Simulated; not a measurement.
The system is SnO2.

```
Sn O
1.0
     3.02327    0.00000    0.00000
     0.00000    4.96468    0.00000
     0.00000    0.00000    5.97696
Sn O
1 2
Cartesian
  1.5116 2.4823 0.0000
  0.0000 2.4823 4.6364
  0.0000 2.4823 1.3405
```

The cell was built by a generator and needn't be a form met in nature.

| Item | Value |
| --- | --- |
| Program | unnamed code |
| Task | relaxation of cell and atoms |
| Functional | r2SCAN |
| Potentials or basis | built-in PAW |
| Cutoff | 500 eV (not typed: the program's choice for these potentials) |
| k mesh | 9 × 6 × 5 |
| Occupations | fermi-dirac, width 0.05 eV |
| Spin | no spin polarisation |

At the start: volume 29.90 Å³/atom.

Problem. How do energy, volume and symmetry change on relaxing?

Solution. It ends after 33 steps and the volume is 71.19 Å³/atom (+138.1 %); space group Pmmm (No. 47, to 0.05 Å).

Step by step:
```tsv
step	energy change (eV)	largest force (eV/Å)	volume (Å³)
1	0.0000	0.6183	89.71
2	-0.0236	0.0355	90.90
3	-0.0265	0.0253	91.95
4	-0.0303	0.0587	94.26
5	-0.0390	0.0172	101.32
6	-0.0412	0.0009	106.07
7	-0.0411	0.0042	106.53
8	-0.0497	0.0013	106.53
9	-0.0552	0.0122	112.43
10	-0.0604	0.0238	119.97
11	-0.0616	0.0064	127.03
12	-0.0614	0.0163	127.62
13	-0.0615	0.0031	127.79
14	-0.0613	0.0030	128.39
15	-0.0698	0.0007	128.39
16	-0.0736	0.0240	135.27
17	-0.0768	0.0703	144.40
18	-0.0774	0.0574	153.20
19	-0.0775	0.0021	153.40
20	-0.0847	0.0012	153.40
21	-0.0867	0.0016	158.65
22	-0.0892	0.0096	167.38
23	-0.0900	0.0189	176.79
24	-0.0885	0.0137	184.16
25	-0.0895	0.0008	181.90
26	-0.0959	0.0041	181.90
27	-0.0969	0.0002	186.38
28	-0.0977	0.0112	190.87
29	-0.0988	0.0493	201.00
30	-0.0985	0.0110	211.22
31	-0.0984	0.0376	212.99
32	-0.0985	0.0052	213.56
33	-0.1038	0.0020	213.56
```

Final structure:
```xyz
3
Lattice="2.9978 0.0000 0.0000 0.0000 8.3147 0.0000 0.0000 0.0000 8.5679" Properties=species:S:1:pos:R:3 pbc="T T T"
Sn    1.4989    4.1574    0.0000
O     0.0000    4.1574    7.2490
O     0.0000    4.1574    1.3189
```

Caveat: the volume moved by over 15 %; the plane-wave basis is chosen anew once the cell has moved, so the energies of steps on either side of that aren't comparable; the PAW data sets come from PBE, with cores solved anew for the run's functional, which leaves a small shift of forces and pressure.

The r2SCAN cell relaxation behind this (3 atoms in its input) took 12 min on 2 threads of Arm Neoverse N1, with a peak memory of 1 GiB. Launch command: `dft run input.yaml --threads 2 --pin off --max-ram 5632MiB --backend cpu --events-out ev --progress --plain --runs-dir out`. The host was shared with other jobs. The program was a development build.
